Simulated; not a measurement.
Relaxed sheet of MgO (a trial structure of the honeycomb type), cell area A = 9.398 Å²:

```xyz
2
Lattice="3.2942 0.0000 0.0000 -1.6471 2.8529 0.0000 0.0000 0.0000 28.0000" Properties=species:S:1:pos:R:3 pbc="T T F"
Mg    0.0000    1.9019   14.0000
O     1.6471    0.9510   14.0000
```

The calculation used an electronic-structure code, DFT PBE+D3(BJ), scalar-relativistic, plane waves, PAW. Cutoff 420 eV; k points 9×9×1 on the computed 2-atom cell (Γ-centred); Gaussian smearing, width 0.02 eV; no spin polarisation. No periodic images along c.

Under biaxial strain, atoms relaxed, stress positive in compression; ΔE is the free energy at this smearing, of which the stress is the derivative:

| strain (%) | σxx (N/m) | σyy (N/m) | ΔE (meV/cell) | thickness (Å) |
| --- | --- | --- | --- | --- |
| -2 | 2.854 | 2.854 | 31.79 | 0.000 |
| +2 | -2.291 | -2.291 | 28.21 | 0.000 |

(1) Which in-plane elastic constants follow from the stresses?

(2) Do the energies agree?

(3) The gap on the k mesh is 3.544 eV at −2 %, 3.394 eV unstrained and 3.236 eV at +2 %. What is its slope?

## Answers

(1) With εxx = εyy = ε the tension along x is (C11 + C12)ε. The central difference gives C11 + C12 = (2.854 − (-2.291))/0.04 = 128.6 N/m and C22 + C12 = 128.6 N/m. The layer modulus for a change of area, (C11 + C22 + 2C12)/4, is 64.3 N/m.

(2) The second difference [ΔE(−ε) + ΔE(+ε)]/(A·ε²) = (31.79 + 28.21) meV/(9.398 Å² × 0.0004) × 16.02 N/m per eV/Å² = 255.7 N/m should equal C11 + C22 + 2C12 = 257.2 N/m; they differ by 0.6 %, so the two routes agree. The stress in compression and in tension differ in size because of the third-order constants.

(3) On the stretched side -79 meV a percent, on the compressed side -75 meV a percent.

The sheet resists compression more strongly than stretching, as expected for an ionic lattice in which the short-range repulsion between closed shells steepens rapidly as the Mg–O distance shrinks. Its layer modulus of 64.3 N/m is far below that of graphene or hexagonal boron nitride, whose short covalent σ bonds are much stiffer.

The gap falls steadily from compression to tension. In MgO the valence band edge is mainly O 2p, while the conduction band edge has cation and diffuse s character. Stretching weakens the Madelung potential that holds the filled oxygen states below the empty ones, and it probably also lowers the s-like conduction edge; together these outweigh the narrowing of the O 2p band. The strain trend should be more reliable than the gap itself, which a semilocal functional typically underestimates in such oxides.

The zero thickness under compression doesn't show that the sheet resists buckling, because in a perfectly flat starting structure the out-of-plane forces vanish by symmetry.

Wall-clock times with 2 atoms in the input, where recorded: PBE+D3(BJ) relaxation (5 runs), 5.6 to 6.6 s each on one thread (processor not recorded); PBE+D3(BJ) cell relaxation, 45 s on one thread of Intel Xeon at 2.5 GHz (Skylake/Cascade Lake). Launch command of the longest: `dft run input.yaml --threads 1 --pin off --max-ram 2560MiB --backend cpu --events-out ev --progress --plain --runs-dir out`. Each time covers all that its run computed. Some hosts were shared, and the program was a development build.
